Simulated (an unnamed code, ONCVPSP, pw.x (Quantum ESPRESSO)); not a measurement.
What a changed setting does to a pw.x run (bcc H)

Potential: optimised norm-conserving Vanderbilt (ONCV), ONCVPSP 4.0.1, PBE; core none, reference 1s1; waves: 1s: rc 1.30 bohr, ncon 4, nbas 7, qcut 5.9 1/bohr, 1 projector; p scattering state at 0.1 Ha: rc 1.00 bohr, ncon 4, nbas 7, qcut 4.9 1/bohr, 2 projectors, debl 1.2 Ha; local part: polynomial inside 0.95 bohr (lpopt 5, dvloc0 2 Ha); core correction: none.

The reference run (k-mesh 18³, cutoffs 45/180 Ry, Fermi–Dirac 0.01 Ry, mixing_beta 0.4, conv_thr 1e-9, no spin) gives -1.62 GPa at 3.033 Å³/atom, where all-electron LAPW gives -2.27 GPa. This run, with its own iteration cap, changes occupations to fixed, a wrong or extreme entry chosen on purpose.

```
&control
  calculation='scf', prefix='x', pseudo_dir='./', outdir='./tmp', tstress=.true., disk_io='none'
/
&system
  ibrav=0, nat=1, ntyp=1, ecutwfc=45, ecutrho=180, nbnd=7,
  occupations='fixed'
/
&electrons
  conv_thr=1e-09, mixing_beta=0.4, electron_maxstep=70
/
ATOMIC_SPECIES
H 1.0 H.UPF
CELL_PARAMETERS angstrom
  -0.91187954 0.91187954 0.91187954
  0.91187954 -0.91187954 0.91187954
  0.91187954 0.91187954 -0.91187954
ATOMIC_POSITIONS crystal
H 0.0000 0.0000 0.0000
K_POINTS automatic
18 18 18 0 0 0
```

```bash
pw.x < H.scf.in > H.scf.out
```

**Question.** How does the run end?

**Answer.** It stops with "electrons: charge is wrong: smearing is needed".

```
Message from routine setup:
     the system is metallic, specify occupations
     Message from routine setup:
     using ibrav=0 with symmetry is DISCOURAGED, use correct ibrav instead
     lattice parameter (alat)  =       2.9847  a.u.
     unit-cell volume          =      20.4677 (a.u.)^3
     number of electrons       =         1.00
     number of Kohn-Sham states=            7
     kinetic-energy cutoff     =      45.0000  Ry
     charge density cutoff     =     180.0000  Ry
     scf convergence threshold =      1.0E-09
     Exchange-correlation= PBE
     number of k points=   195
     iteration #  1     ecut=    45.00 Ry     beta= 0.40
     Error in routine electrons (1):
     charge is wrong: smearing is needed
```

The run took about 1.1 s on one core of a shared host (Intel(R) Xeon(R) Platinum 8488C, 192 threads, 744 GiB, load 105).

The version of Quantum ESPRESSO was 7.5.
